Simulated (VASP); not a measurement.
Wanted: the native input for a VASP 6.6.1 run.

- Task: relaxation of cell and atoms
- Functional: RPBE
- Potentials or basis: VASP PAW PBE potentials, release 64 (Rh_pv, Pt)
- Cutoff: 600 eV
- k mesh: 9 × 9 × 9
- Occupations: fermi-dirac, width 0.05 eV
- Spin: no spin polarisation
- Further INCAR settings: ALGO = Fast; EDIFF = 1e-06; IBRION = 2; EDIFFG = -0.01; NSW = 40; ISIF = 3

The structure of PtRh lies in POSCAR:

```
PtRh
1.0
    0.0000000000      2.5833300000      2.5833300000
    2.5833300000      0.0000000000      2.5833300000
    2.5833300000      2.5833300000      0.0000000000
Rh Pt
1 1
Direct
    0.5000000000      0.5000000000      0.5000000000
    0.0000000000      0.0000000000      0.0000000000
```

The cell was built by a generator and needn't be a form met in nature.

These files were run (other wordings do the same):

INCAR

```
SYSTEM = PtRh
PREC     = Accurate       ! precision mode
ENCUT    = 600            ! plane-wave cutoff, eV
EDIFF    = 1E-6           ! SCF threshold, eV
ISMEAR   = -1             ! smearing method
SIGMA    = 0.05           ! smearing width, eV
LREAL    = .FALSE.        ! projectors in reciprocal space
LASPH    = .TRUE.         ! aspherical terms in the spheres
NELM     = 100            ! most SCF steps
ALGO     = Fast           ! electronic algorithm
ISIF     = 3              ! what is computed and relaxed
LWAVE    = .FALSE.        ! write WAVECAR
LCHARG   = .FALSE.        ! write CHGCAR
GGA      = RP             ! functional
IBRION   = 2              ! ionic algorithm
NSW      = 40             ! ionic steps
EDIFFG   = -0.01          ! ionic threshold
```

KPOINTS

```
regular mesh
0
G
  9 9 9
  0 0 0
```

Potentials or basis: VASP PAW PBE potentials, release 64 (Rh_pv, Pt).

Command:

```bash
$ cat potpaw_PBE.64/Rh_pv/POTCAR potpaw_PBE.64/Pt/POTCAR > POTCAR
$ mpirun -np 1 vasp_std > vasp.out
```

It gave:

```json
{"Relaxed volume": "17.60 Å³/atom", "Relaxed cell": "a = 3.679 Å, b = 3.679 Å, c = 3.679 Å, α = 60.00°, β = 60.00°, γ = 60.00°", "Space group after relaxing (to 0.05 Å)": "Fm-3m (No. 225)", "Energy gained by relaxing": "4.1 meV/atom", "Ionic steps": "3", "Pressure after relaxing": "0.0 GPa", "Band gap on the k mesh": "none (metal or under the smearing width)"}
```

Caveat: the PAW data sets were made with another functional, which shifts forces and pressure a little.

It took 64 s on 1 thread of Intel(R) Xeon(R) 6975P-C (Granite Rapids), on a shared host, peak memory 0.17 GiB.
